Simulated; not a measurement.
# Band table of GaAs (zincblende type)

```
CELL_PARAMETERS angstrom
0.00000 2.83309 2.83309
2.83309 0.00000 2.83309
2.83309 2.83309 0.00000
ATOMIC_POSITIONS crystal
Ga 0.00000 0.00000 0.00000
As 0.25000 0.25000 0.25000
```

The cell comes from a relaxation on PAW files under the same functional, begun from a prototype that needn't be the stable phase.

Level of theory: DFT with r²SCAN, scalar-relativistic, in the program; a Γ-centred 11×11×11 k mesh, Fermi–Dirac smearing of 0.08 eV, no spin polarisation. LAPW: all electrons, basis error target 1 meV/atom.

Path points, in fractions of the reciprocal vectors: Γ (0.000, 0.000, 0.000), X (-0.500, -0.500, 0.000), U (-0.375, -0.375, 0.250), K (-0.375, 0.000, 0.375), L (0.000, 0.000, 0.500), W (-0.500, -0.250, 0.250). The distance column jumps between branches of the path. Levels in eV from the valence-band top; bands 14 to 25, counted from the lowest band of the run. The gap is 0.97 eV, the pressure 0.07 GPa.

```
# k(1/Å) point b14 b15 b16 b17 b18 b19 b20 b21 b22 b23 b24 b25
0.000 Γ -15.20 -15.20 -15.20 -15.11 -15.11 -13.16 0.00 0.00 0.00 0.97 4.05 4.05
0.158 - -15.21 -15.20 -15.20 -15.11 -15.11 -13.07 -0.95 -0.25 -0.25 1.89 3.79 4.41
0.317 - -15.23 -15.19 -15.19 -15.12 -15.11 -12.83 -2.23 -0.82 -0.82 2.83 3.42 5.29
0.475 - -15.26 -15.18 -15.18 -15.12 -15.11 -12.43 -3.49 -1.44 -1.44 2.52 3.73 6.43
0.634 - -15.28 -15.17 -15.17 -15.13 -15.11 -11.92 -4.69 -1.99 -1.99 2.08 3.41 7.68
0.792 - -15.30 -15.16 -15.16 -15.13 -15.10 -11.34 -5.77 -2.41 -2.41 1.80 2.78 8.97
0.950 - -15.32 -15.15 -15.15 -15.14 -15.10 -10.80 -6.61 -2.66 -2.66 1.71 2.24 10.19
1.109 X -15.32 -15.15 -15.15 -15.14 -15.10 -10.56 -6.95 -2.75 -2.75 1.77 1.96 10.83
1.165 - -15.32 -15.15 -15.15 -15.14 -15.10 -10.56 -6.95 -2.81 -2.74 1.82 2.02 10.70
1.221 - -15.32 -15.15 -15.15 -15.14 -15.10 -10.55 -6.93 -2.95 -2.71 1.88 2.25 10.39
1.277 - -15.32 -15.15 -15.15 -15.14 -15.10 -10.55 -6.91 -3.16 -2.67 1.93 2.65 10.02
1.333 - -15.32 -15.15 -15.15 -15.13 -15.10 -10.55 -6.88 -3.39 -2.61 2.00 3.15 9.62
1.389 - -15.31 -15.16 -15.15 -15.13 -15.10 -10.55 -6.85 -3.61 -2.53 2.08 3.73 9.23
1.445 - -15.31 -15.16 -15.15 -15.13 -15.11 -10.57 -6.81 -3.79 -2.43 2.17 4.36 8.85
1.501 U -15.31 -15.16 -15.15 -15.13 -15.11 -10.60 -6.76 -3.93 -2.32 2.28 5.02 8.52
2.180 K -15.31 -15.16 -15.15 -15.13 -15.11 -10.60 -6.76 -3.93 -2.32 2.28 5.02 8.52
2.348 - -15.30 -15.17 -15.16 -15.12 -15.11 -10.83 -6.50 -4.02 -1.91 2.66 6.44 7.39
2.516 - -15.29 -15.17 -15.17 -15.11 -15.11 -11.27 -5.98 -3.63 -1.42 3.01 6.18 6.35
2.684 - -15.27 -15.18 -15.18 -15.12 -15.11 -11.83 -5.14 -2.91 -0.92 3.12 5.51 5.57
2.852 - -15.25 -15.19 -15.18 -15.12 -15.11 -12.36 -4.01 -2.01 -0.50 2.91 4.82 4.86
3.020 - -15.23 -15.19 -15.19 -15.12 -15.11 -12.79 -2.65 -1.07 -0.21 2.50 4.31 4.41
3.188 - -15.21 -15.20 -15.20 -15.11 -15.11 -13.06 -1.15 -0.30 -0.05 1.82 4.08 4.14
3.356 Γ -15.20 -15.20 -15.20 -15.11 -15.11 -13.16 0.00 0.00 0.00 0.97 4.05 4.05
3.493 - -15.20 -15.20 -15.20 -15.11 -15.11 -13.09 -0.92 -0.09 -0.09 1.61 4.17 4.18
3.631 - -15.22 -15.19 -15.19 -15.11 -15.11 -12.91 -2.24 -0.30 -0.30 1.99 4.49 4.49
3.768 - -15.24 -15.19 -15.19 -15.11 -15.11 -12.62 -3.55 -0.56 -0.56 1.91 4.83 4.83
3.905 - -15.26 -15.18 -15.18 -15.11 -15.11 -12.24 -4.76 -0.81 -0.81 1.71 5.02 5.02
4.042 - -15.27 -15.18 -15.18 -15.11 -15.11 -11.83 -5.78 -1.01 -1.01 1.52 5.05 5.05
4.179 - -15.28 -15.18 -15.18 -15.11 -15.11 -11.47 -6.50 -1.13 -1.13 1.40 5.01 5.01
4.316 L -15.29 -15.18 -15.18 -15.11 -15.11 -11.33 -6.77 -1.17 -1.17 1.36 4.99 4.99
4.429 - -15.29 -15.18 -15.18 -15.11 -15.11 -11.29 -6.75 -1.54 -1.24 1.73 4.87 5.15
4.541 - -15.29 -15.18 -15.17 -15.11 -15.11 -11.20 -6.70 -2.27 -1.45 2.43 4.66 5.64
4.653 - -15.29 -15.17 -15.17 -15.12 -15.11 -11.06 -6.63 -2.97 -1.78 3.09 4.53 6.42
4.765 - -15.30 -15.17 -15.16 -15.12 -15.11 -10.88 -6.60 -3.51 -2.20 3.64 4.59 6.89
4.877 - -15.30 -15.17 -15.16 -15.12 -15.11 -10.70 -6.63 -3.78 -2.66 4.11 4.85 6.46
4.989 - -15.31 -15.17 -15.15 -15.12 -15.11 -10.56 -6.71 -3.77 -3.11 4.57 5.18 5.95
5.101 W -15.31 -15.16 -15.15 -15.12 -15.11 -10.50 -6.75 -3.61 -3.40 5.00 5.06 5.89
5.180 - -15.31 -15.16 -15.15 -15.13 -15.11 -10.50 -6.77 -3.57 -3.37 4.56 4.65 6.45
5.259 - -15.31 -15.16 -15.15 -15.13 -15.11 -10.51 -6.80 -3.47 -3.30 3.85 4.01 7.32
5.338 - -15.31 -15.16 -15.15 -15.13 -15.10 -10.52 -6.84 -3.31 -3.18 3.18 3.38 8.24
5.417 - -15.32 -15.15 -15.15 -15.13 -15.10 -10.54 -6.88 -3.12 -3.04 2.61 2.81 9.15
5.497 - -15.32 -15.15 -15.15 -15.14 -15.10 -10.55 -6.92 -2.94 -2.90 2.17 2.36 9.98
5.576 - -15.32 -15.15 -15.15 -15.14 -15.10 -10.56 -6.94 -2.80 -2.79 1.88 2.06 10.59
5.655 X -15.32 -15.15 -15.15 -15.14 -15.10 -10.56 -6.95 -2.75 -2.75 1.77 1.96 10.83
```

Cost: the run behind this (2 atoms in its input) took 43 s (wall time) on one thread of Arm Neoverse V2, with a peak memory of 0.41 GiB. The command was `dft run input.yaml --threads 1 --pin off --max-ram 2048MiB --backend cpu --events-out ev --progress --plain --runs-dir out`. The host was shared with other jobs. The program was a development build.
